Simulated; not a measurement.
# PbSe: a single-point run

The task is a single-point run on PbSe. The structure is shown as the input types it. The cell is built on a prototype (zincblende) and needn't be the phase found in nature.

Computed with an electronic-structure code (density functional or hybrid calculation with the settings of its input, plane waves (as first typed), unless a step's input says otherwise).

5 further runs of the same task are left out: 5 that didn't finish.

## (1) The starting structure

Symmetry: F-43m, No. 216, cubic system. The conventional cell has a = 6.846 Å, b = 6.846 Å, c = 6.846 Å, α = 90.00°, β = 90.00°, γ = 90.00°. Pb (site symmetry -43m) has 4 Se at 2.96 Å as nearest neighbours. Se (site symmetry -43m) has 4 Pb at 2.96 Å as nearest neighbours.

As a file:

```cif
data_structure
_symmetry_space_group_name_H-M 'F-43m'
_symmetry_Int_Tables_number 216
_cell_length_a 6.8464
_cell_length_b 6.8464
_cell_length_c 6.8464
_cell_angle_alpha 90.000
_cell_angle_beta 90.000
_cell_angle_gamma 90.000
_cell_volume 320.91
loop_
_atom_site_label
_atom_site_type_symbol
_atom_site_symmetry_multiplicity
_atom_site_Wyckoff_symbol
_atom_site_fract_x
_atom_site_fract_y
_atom_site_fract_z
_atom_site_occupancy
Pb1 Pb 4 a 0.00000 0.00000 0.00000 1
Se1 Se 4 d 0.25000 0.25000 0.75000 1
```

## (2) Running it

Input file input.yaml:

```yaml
crystal:
  lattice:
    - [0.0, 3.42320414, 3.42320414]
    - [3.42320414, 0.0, 3.42320414]
    - [3.42320414, 3.42320414, 0.0]
  atoms:
    - { symbol: Pb, position: [0.0, 0.0, 0.0] }
    - { symbol: Se, position: [0.25, 0.25, 0.25] }
kpoints:
  mp_grid: { grid: [4, 4, 4] }
hamiltonian:
  xc: pbesol
scf:
  occupations: { method: fixed }
  n_extra_bands: 4
  convergence: { dr2_threshold: 0.01 }
  max_iter: 97
output:
  forces: true
  stress: true
  eigenvalues: true
```

Command:

```sh
> dft run input.yaml --threads 4 --pin off --max-ram 3686MiB --backend cpu --events-out ev --progress --plain --runs-dir out
```

**Question.** How will this run end, and is anything wrong with its input?

This run ends as converged, with warnings (force scf threshold loose, stress scf threshold loose). Its log warns: «scf.convergence.dr2_threshold = 1e-2 eV is looser than this run's default, which is 1e-7 eV or tighter. The error in the forces grows as the threshold's square root ...»

The threshold asked is loose, but the program put off the close and ended at dr2 = 1.8e-8, so little accuracy was lost here.

Run again and compare: delete scf.convergence.dr2_threshold (the default then holds).

Of two timed runs behind this (inputs of 2 atoms), the shorter took 0.7 s of wall time and the longer 0.76 s, on 4 threads of Arm Neoverse V1. Of these: PBEsol single point, 0.7 s. The hosts were shared, so the times are rough. The program was a development build.
